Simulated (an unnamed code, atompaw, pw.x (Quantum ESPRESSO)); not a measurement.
# From atom to crystal: PAW (atompaw) potential for aluminium (Al)

atompaw 4.2.0.5 input, output lines left out:

```
Al 13
GGA-PBESOL scalarrelativistic loggrid 1500 logderivrange -3 5 201
3 3 0 0 0 0
3 1 1
0 0 0
c
c
v
c
v
1
3.00 2.45 2.52 1.55
y
2.35
n
y
0.65
n
custom polynom2 7 10 vanderbiltortho besselshape
2 1 troulliermartins
3.00
2.25
3.00
3.00
```

Atomic tests: cutoffs needed: 8 Ry and 18 Ry (the cutoffs (Ry, on a coarse ladder) from which the occupation-weighted sum of valence levels, in a spherical-Bessel basis at the reference potential, stays within 10 and 1 mRy of its value at 400 Ry); ghost test: no extra level below or beside the all-electron valence levels (s, p, d, f tested) (spherical-Bessel basis up to 400 Ry, 20 bohr box); lowest eigenvalue of the overlap operator: 0.53 (s channel).

Crystal test: fcc Al in pw.x 7.5, no spin, 14³ k-points, Fermi–Dirac smearing 0.01 Ry, cutoffs 40/400 Ry. The reference is all-electron LAPW (unnamed code) with the same functional, mesh and smearing; V0 and B0 come from Birch–Murnaghan fits to the pressures at five volumes. Errors are pseudo minus all-electron; Δ is the rms difference of the E(V) curves that follow from these fits, minima aligned, over ±6 % about the mean V0. Mesh and smearing are coarse, so the numbers serve the comparison and aren't converged zero-temperature values; the lattice is a test structure that the element need not adopt.

All-electron: a0 = 4.015 Å (V0 = 16.18 Å³/atom), B0 = 81.2 GPa.

How far does the potential miss the all-electron equation of state?

mean pressure error (GPa): +2.05; a0 (Å): 4.046; a0 error (%): +0.79; B0 error (%): -0.7; Δ (meV/atom): 6.9. The largest radius (3.00 bohr) exceeds half the bond length (2.68 bohr), so the spheres overlap, which is one possible source of error among others. This is a poor potential for the solid. The logarithmic derivative shows an extra or strongly shifted pseudo pole above the reference energy (s near 0.62 Ry).

| V (Å³/atom) | P all-electron (GPa) | P pseudo (GPa) |
| --- | --- | --- |
| 15.397 | 4.49 | 7.06 |
| 15.802 | 2.01 | 4.26 |
| 16.207 | -0.16 | 1.84 |
| 16.612 | -2.03 | -0.25 |
| 17.017 | -3.66 | -2.05 |

At the middle volume, how do free energy and pressure move when the wave cutoff is lowered (ecutrho held at 400 Ry)?

```
cutoff (Ry)  shift of F (meV/atom)  shift of P (GPa)
         18                   +9.5             -0.33
         24                   +3.2             -0.11
         32                   +0.8             -0.02
```

Input at the middle volume:

```
&control
  calculation='scf', prefix='x', pseudo_dir='./', outdir='./tmp', tstress=.true., disk_io='none'
/
&system
  ibrav=0, nat=1, ntyp=1, ecutwfc=40, ecutrho=400, nbnd=8,
  occupations='smearing', smearing='fd', degauss=0.01
/
&electrons
  conv_thr=1e-09, mixing_beta=0.4, electron_maxstep=70
/
ATOMIC_SPECIES
Al 1.0 Al.UPF
CELL_PARAMETERS angstrom
  0.00000000 2.00858807 2.00858807
  2.00858807 0.00000000 2.00858807
  2.00858807 2.00858807 0.00000000
ATOMIC_POSITIONS crystal
Al 0.0000 0.0000 0.0000
K_POINTS automatic
14 14 14 0 0 0
```

```bash
pw.x < Al.scf.in > Al.scf.out
```

Lines of the output:

```
Message from routine setup:
     using ibrav=0 with symmetry is DISCOURAGED, use correct ibrav instead
     lattice parameter (alat)  =       5.3679  a.u.
     unit-cell volume          =     109.3703 (a.u.)^3
     number of electrons       =         3.00
     number of Kohn-Sham states=            8
     kinetic-energy cutoff     =      40.0000  Ry
     charge density cutoff     =     400.0000  Ry
     scf convergence threshold =      1.0E-09
     Exchange-correlation= SLA PW PSX PSC
     number of k points=   104  Fermi-Dirac smearing, width (Ry)=  0.0100
     iteration #  1     ecut=    40.00 Ry     beta= 0.40
     total energy              =     -38.50838722 Ry
     estimated scf accuracy    <       0.00695507 Ry
     iteration #  2     ecut=    40.00 Ry     beta= 0.40
     total energy              =     -38.50925752 Ry
     estimated scf accuracy    <       0.00179027 Ry
     iteration #  3     ecut=    40.00 Ry     beta= 0.40
     total energy              =     -38.51010343 Ry
     estimated scf accuracy    <       0.00004298 Ry
     iteration #  4     ecut=    40.00 Ry     beta= 0.40
     total energy              =     -38.51016772 Ry
     estimated scf accuracy    <       0.00000373 Ry
     iteration #  5     ecut=    40.00 Ry     beta= 0.40
     total energy              =     -38.51017098 Ry
     estimated scf accuracy    <       0.00000050 Ry
     iteration #  6     ecut=    40.00 Ry     beta= 0.40
     total energy              =     -38.51017148 Ry
     estimated scf accuracy    <          2.4E-09 Ry
     iteration #  7     ecut=    40.00 Ry     beta= 0.40
     the Fermi energy is     7.7244 ev
!    total energy              =     -38.51017150 Ry
     estimated scf accuracy    <          9.8E-11 Ry
     smearing contrib. (-TS)   =      -0.00202563 Ry
     convergence has been achieved in   7 iterations
          total   stress  (Ry/bohr**3)                   (kbar)     P=       18.40
     Message from routine punch:
     Nothing written, as per user request (disk_io='none')
```

The 8 pw.x runs together took about 43 s on one core of a shared server CPU.
